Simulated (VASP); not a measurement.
# CaO in VASP: notebook

Runs on CaO. Level: PBE. Tasks: work function.

Everything below comes from runs of VASP 6.6.1. Logs are shortened: lines on timing, memory, paths and dates and some standing lists are left out, and cuts for length are marked.

### 1 Starting point

The cell holds a slab with vacuum, 12 atoms: a = 3.421 Å, b = 3.421 Å, c = 26.095 Å, α = 90.00°, β = 90.00°, γ = 90.00°.

The cell was built by a generator and needn't be a form met in nature.

### 2 Work function, PBE

Contents of INCAR:

```
  PREC = Accurate
  ENCUT = 520
  EDIFF = 1E-7
  ISMEAR = 0
  SIGMA = 0.03
  LREAL = F
  LASPH = T
  NELM = 100
  ALGO = Normal
  ISIF = 2
  LWAVE = F
  LCHARG = T
  LDIPOL = T
  IDIPOL = 3
  DIPOL = 0.5 0.5 0.500
  GGA = PE
  LVHAR = T
  LVACPOTAV = T
  KPAR = 8
```

Contents of KPOINTS:

```
regular mesh
0
Gamma
  8 8 1
```

Contents of POSCAR:

```
CaO                                     
1.0
    3.4209260200      0.0000000000      0.0000000000
    0.0000000000      3.4209260200      0.0000000000
    0.0000000000      0.0000000000     26.0948000000
  Ca              O             
     6     6
Direct
     0.0000000000000000    0.0000000000000000    0.2693111108659418
     0.5000000000000000    0.5000000000000000    0.3607038647272950
     0.0000000000000000    0.0000000000000000    0.4535636887979745
     0.5000000000000000    0.5000000000000000    0.5464363112020255
     0.0000000000000000    0.0000000000000000    0.6392961352727052
     0.5000000000000000    0.5000000000000000    0.7306888891340582
     0.5000000000000000    0.5000000000000000    0.2699753150080577
     0.0000000000000000    0.0000000000000000    0.3603212620732784
     0.5000000000000000    0.5000000000000000    0.4537358502071188
     0.0000000000000000    0.0000000000000000    0.5462641497928812
     0.5000000000000000    0.5000000000000000    0.6396787379267218
     0.0000000000000000    0.0000000000000000    0.7300246849919422
```

Potentials or basis: VASP PAW PBE potentials, release 64 (Ca_sv, O).

The run is started by

```bash
> cat potpaw_PBE.64/Ca_sv/POTCAR potpaw_PBE.64/O/POTCAR > POTCAR
> mpirun -np 8 vasp_std > vasp.out
```

OUTCAR:

```text
PREC = Accurate
   ENCUT = 520
   EDIFF = 1E-7
   ISMEAR = 0
   LREAL = F
   LASPH = T
   NELM = 100
   ISIF = 2
   GGA = PE

 ion  position               nearest neighbor table
   1  0.000  0.000  0.269-   8 2.37   7 2.42   7 2.42   7 2.42   7 2.42
   2  0.500  0.500  0.361-   7 2.37   8 2.42   8 2.42   8 2.42   8 2.42   9 2.43
   3  0.000  0.000  0.454-   9 2.42   9 2.42   9 2.42   9 2.42  10 2.42   8 2.43
   4  0.500  0.500  0.546-  10 2.42  10 2.42  10 2.42  10 2.42   9 2.42  11 2.43
   5  0.000  0.000  0.639-  12 2.37  11 2.42  11 2.42  11 2.42  11 2.42  10 2.43
   6  0.500  0.500  0.731-  11 2.37  12 2.42  12 2.42  12 2.42  12 2.42
   7  0.500  0.500  0.270-   2 2.37   1 2.42   1 2.42   1 2.42   1 2.42
   8  0.000  0.000  0.360-   1 2.37   2 2.42   2 2.42   2 2.42   2 2.42   3 2.43
   9  0.500  0.500  0.454-   3 2.42   3 2.42   3 2.42   3 2.42   4 2.42   2 2.43
  10  0.000  0.000  0.546-   4 2.42   4 2.42   4 2.42   4 2.42   3 2.42   5 2.43
  11  0.500  0.500  0.640-   6 2.37   5 2.42   5 2.42   5 2.42   5 2.42   4 2.43
  12  0.000  0.000  0.730-   5 2.37   6 2.42   6 2.42   6 2.42   6 2.42

  LATTYP: Found a simple tetragonal cell.
 ALAT       =     3.4209260200
 C/A-ratio  =     7.6279930777

  Lattice vectors:

 A1 = (   3.4209260200,   0.0000000000,   0.0000000000)
 A2 = (   0.0000000000,   3.4209260200,   0.0000000000)
 A3 = (   0.0000000000,   0.0000000000,  26.0948000000)

Analysis of symmetry for initial positions (statically):
=====================================================================
 Subroutine PRICEL returns:
 Original cell was already a primitive cell.

 Routine SETGRP: Setting up the symmetry group for a
 simple tetragonal supercell.

 Subroutine GETGRP returns: Found 16 space group operations
 (whereof  8 operations were pure point group operations)
 out of a pool of 16 trial point group operations.

The static configuration has the point symmetry C_4v.
 The point group associated with its full space group is D_4h.

Analysis of symmetry for dynamics (positions and initial velocities):
=====================================================================
 Subroutine PRICEL returns:
 Original cell was already a primitive cell.

 Routine SETGRP: Setting up the symmetry group for a
 simple tetragonal supercell.

 Subroutine GETGRP returns: Found 16 space group operations
 (whereof  8 operations were pure point group operations)
 out of a pool of 16 trial point group operations.

The dynamic configuration has the point symmetry C_4v.
 The point group associated with its full space group is D_4h.

 Subroutine INISYM returns: Found 16 space group operations
 (whereof  8 operations are pure point group operations),
 and found     1 'primitive' translations

----------------------------------------------------------------------------------------

                                     Primitive cell

  volume of cell :     305.3805

  direct lattice vectors                    reciprocal lattice vectors
     3.420926020  0.000000000  0.000000000     0.292318511  0.000000000  0.000000000
     0.000000000  3.420926020  0.000000000     0.000000000  0.292318511  0.000000000
     0.000000000  0.000000000 26.094800000     0.000000000  0.000000000  0.038321811

  length of vectors
     3.420926020  3.420926020 26.094800000     0.292318511  0.292318511  0.038321811

  position of ions in fractional coordinates (direct lattice)
     0.000000000  0.000000000  0.269311111
     0.500000000  0.500000000  0.360703865
     0.000000000  0.000000000  0.453563689
     0.500000000  0.500000000  0.546436311
     0.000000000  0.000000000  0.639296135
     0.500000000  0.500000000  0.730688889
     0.500000000  0.500000000  0.269975315
     0.000000000  0.000000000  0.360321262
     0.500000000  0.500000000  0.453735850
     0.000000000  0.000000000  0.546264150
     0.500000000  0.500000000  0.639678738
     0.000000000  0.000000000  0.730024685

  ion indices of the primitive-cell ions
   primitive index   ion index
                 1           1
                 2           2
                 3           3
                 4           4
                 5           5
                 6           6
                 7           7
                 8           8
                 9           9
                10          10
[... 23 lines left out ...]

 Subroutine IBZKPT returns following result:
 ===========================================

 Found     15 irreducible k-points:

 Following reciprocal coordinates:
            Coordinates               Weight
  0.000000  0.000000  0.000000      1.000000
  0.125000  0.000000  0.000000      4.000000
  0.250000  0.000000  0.000000      4.000000
  0.375000  0.000000  0.000000      4.000000
  0.500000  0.000000  0.000000      2.000000
  0.125000  0.125000  0.000000      4.000000
  0.250000  0.125000  0.000000      8.000000
  0.375000  0.125000  0.000000      8.000000
  0.500000  0.125000  0.000000      4.000000
  0.250000  0.250000  0.000000      4.000000
  0.375000  0.250000  0.000000      8.000000
  0.500000  0.250000  0.000000      4.000000
  0.375000  0.375000  0.000000      4.000000
  0.500000  0.375000  0.000000      4.000000
  0.500000  0.500000  0.000000      1.000000
   k-points           NKPTS =     15   k-points in BZ     NKDIM =     15   number of bands    NBANDS=     57
   number of dos      NEDOS =    301   number of ions     NIONS =     12
   total plane-waves  NPLWV = 153664
   dimension x,y,z NGX =    28 NGY =   28 NGZ =  196
   dimension x,y,z NGXF=    56 NGYF=   56 NGZF=  392
   ions per type =               6   6
   NGX,Y,Z   is equivalent  to a cutoff of  13.61, 13.61, 12.49 a.u.
   NGXF,Y,Z  is equivalent  to a cutoff of  27.21, 27.21, 24.97 a.u.
 SYSTEM =  unknown system
   PREC   = accura    normal or accurate (medium, high low for compatibility)
   ISTART =      0    job   : 0-new  1-cont  2-samecut
   ICHARG =      2    charge: 1-file 2-atom 10-const
   ISPIN  =      1    spin polarized calculation?
   LNONCOLLINEAR =      F non collinear calculations
   LSORBIT =      F    spin-orbit coupling
   LASPH  =      T    aspherical Exc in radial PAW
   ENCUT  =  520.0 eV  38.22 Ry    6.18 a.u.   6.36  6.36 48.52*2*pi/ulx,y,z
   NELM   =    100;   NELMIN=  2; NELMDL= -5     # of ELM steps
   EDIFF  = 0.1E-06   stopping-criterion for ELM
   LREAL  =      F    real-space projection
   EDIFFG = 0.1E-05   stopping-criterion for IOM
   NSW    =      0    number of steps for IOM
   IBRION =     -1    ionic relax: 0-MD 1-quasi-New 2-CG
   NFREE  =      0    steps in history (QN), initial steepest desc. (CG)
   ISIF   =      2    stress and relaxation
   ISYM   =      2    0-nonsym 1-usesym 2-fastsym
   POTIM  = 0.5000    time-step for ionic-motion
   TEBEG  =    0.0;   TEEND  =   0.0 temperature during run
   PSTRESS=    0.0 pullay stress
   NELECT =      96.0000    total number of electrons
   NUPDOWN=      -1.0000    fix difference up-down
   EMIN   =  10.00;   EMAX   =-10.00  energy-range for DOS
   EFERMI =   0.00;   METHOD = LEGACY
   ISMEAR =     0;   SIGMA  =   0.03  broadening in eV -4-tet -1-fermi 0-gaus
   EFERMI_NEDOS =   21; number of points for ismear=-14 and -15
   IALGO  =     38    algorithm
   IMIX   =      4    mixing-type and parameters
     AMIX     =   0.40;   BMIX     =  1.00
     AMIX_MAG =   1.60;   BMIX_MAG =  1.00
  volume/ion in A,a.u.               =      25.45       171.73
  Fermi-wavevector in a.u.,A,eV,Ry     =   1.113144  2.103538 16.858846  1.239090
  Thomas-Fermi vector in A             =   2.249726
   LORBIT       =      0    0 simple, 1 ext, 2 COOP (PROOUT), +10 PAW based schemes
   GGA     = PE    functional components
   LHFCALC =     F    Hartree Fock is set to
   AEXX    =    0.0000 exact exchange contribution
   IVDW    =     0    specifies the selected vdW correction
   LEPSILON=     F    determine dielectric tensor
   LRPA    =     F    only Hartree local field effects (RPA)
 non-spin polarized calculation
 Gauss-broadening in eV      SIGMA  =   0.03
  energy-cutoff  :      520.00
  volume of cell :      305.38
 maximum number of plane-waves:      8263
 NGX is ok and might be reduce to    28
   NGX = 13   NGY = 13   NGZ = 97

 number of electron      95.9999983 magnetization

 dipolmoment           0.000000      0.000000     -0.000000 electrons x Angstroem

 Free energy of the ion-electron system (eV)
  ---------------------------------------------------
  ext. energy  EPLUGINS =         0.00000000
  ---------------------------------------------------
  free energy    TOTEN  =       -75.90118546 eV

  energy without entropy =      -75.90118546  energy(sigma->0) =      -75.90118546

 E-fermi :  -0.2735     XC(G=0):  -6.3046

 val. band max:       -0.4872964936   @ k =   0.0000   0.0000   0.0000
 cond. band min:       2.4495281822   @ k =   0.0000   0.0000   0.0000
 fundamental gap:      2.9368246758
 Fermi energy:        -0.2735091765

 k-point     1 :       0.0000    0.0000    0.0000
  band No.  band energies     occupation
      1     -38.6498      2.00000
      2     -38.6497      2.00000
      3     -38.3443      2.00000
      4     -38.2865      2.00000
      5     -38.1668      2.00000
      6     -38.1642      2.00000
[... 889 lines left out ...]
     56       5.8548      0.00000
     57       6.5630      0.00000

------------------------ aborting loop because EDIFF is reached ----------------------------------------

  FORCE on cell =-STRESS in cart. coord.  units (eV):
  Direction    XX          YY          ZZ          XY          YZ          ZX
  --------------------------------------------------------------------------------------
  -------------------------------------------------------------------------------------
  Total       -2.7845363     -2.7845363     -0.2022619      0.0000000      0.0000000     -0.0000000
  in kB      -14.6090552    -14.6090552     -1.0611658      0.0000000      0.0000000     -0.0000000
  external PRESSURE =     -10.0930921 kB  Pullay stress =       0.0000000 kB

 VOLUME and BASIS-vectors are now :
 -----------------------------------------------------------------------------
  energy-cutoff  :      520.00
  volume of cell :      305.38
      direct lattice vectors                 reciprocal lattice vectors
     3.420926020  0.000000000  0.000000000     0.292318511  0.000000000  0.000000000
     0.000000000  3.420926020  0.000000000     0.000000000  0.292318511  0.000000000
     0.000000000  0.000000000 26.094800000     0.000000000  0.000000000  0.038321811

 POSITION                                       TOTAL-FORCE (eV/Angst)
 -----------------------------------------------------------------------------------
      0.00000      0.00000      7.02762        -0.000000      0.000000      0.002282
      1.71046      1.71046      9.41250        -0.000000      0.000000     -0.008942
      0.00000      0.00000     11.83565        -0.000000     -0.000000      0.004507
      1.71046      1.71046     14.25915        -0.000000      0.000000     -0.004507
      0.00000      0.00000     16.68230        -0.000000     -0.000000      0.008942
      1.71046      1.71046     19.06718         0.000000     -0.000000     -0.002282
      1.71046      1.71046      7.04495        -0.000000     -0.000000      0.000991
      0.00000      0.00000      9.40251         0.000000     -0.000000      0.004659
      1.71046      1.71046     11.84015         0.000000      0.000000      0.000670
      0.00000      0.00000     14.25465        -0.000000     -0.000000     -0.000670
      1.71046      1.71046     16.69229        -0.000000     -0.000000     -0.004659
      0.00000      0.00000     19.04985        -0.000000      0.000000     -0.000991
 -----------------------------------------------------------------------------------
    total drift:                                0.000000      0.000000     -0.000000

  FREE ENERGIE OF THE ION-ELECTRON SYSTEM (eV)
  ---------------------------------------------------
  free  energy   TOTEN  =       -75.9011854572 eV

  energy  without entropy=      -75.9011854572  energy(sigma->0) =      -75.90118546

 vacuum level on the upper side and lower side of the slab         3.572         3.572
```

Run time: 61 s. Hardware: 8 MPI ranks of Intel Xeon 6975P-C (Granite Rapids), shared host; peak memory 0.5 GiB.

What came out:

```
Free energy                            : -75.9012 eV
Largest force                          : 0.009 eV/Å
Band gap on the k mesh                 : 2.94 eV, direct
Ionisation potential of the upper face : 4.06 eV
```

Forces in eV/Å, atoms in the order of the input:
```
Ca   0.000  0.000  0.002
Ca   0.000  0.000 -0.009
Ca   0.000  0.000  0.005
Ca   0.000  0.000 -0.005
Ca   0.000  0.000  0.009
Ca   0.000  0.000 -0.002
O    0.000  0.000  0.001
O    0.000  0.000  0.005
O    0.000  0.000  0.001
O    0.000  0.000 -0.001
O    0.000  0.000 -0.005
O    0.000  0.000 -0.001
```

Levels at points of the mesh, in eV from the valence-band top:
```csv
k point,band 46,band 47,band 48,band 49,band 50,band 51
"(0.00, 0.00, 0.00)",-0.01,0.00,0.00,2.94,3.02,3.60
"(0.50, 0.00, 0.00)",-0.95,-0.76,-0.76,5.31,5.31,5.89
"(0.50, 0.50, 0.00)",-0.50,-0.30,-0.30,3.75,3.75,4.40
```

(Part 1 of 2 ends here.)
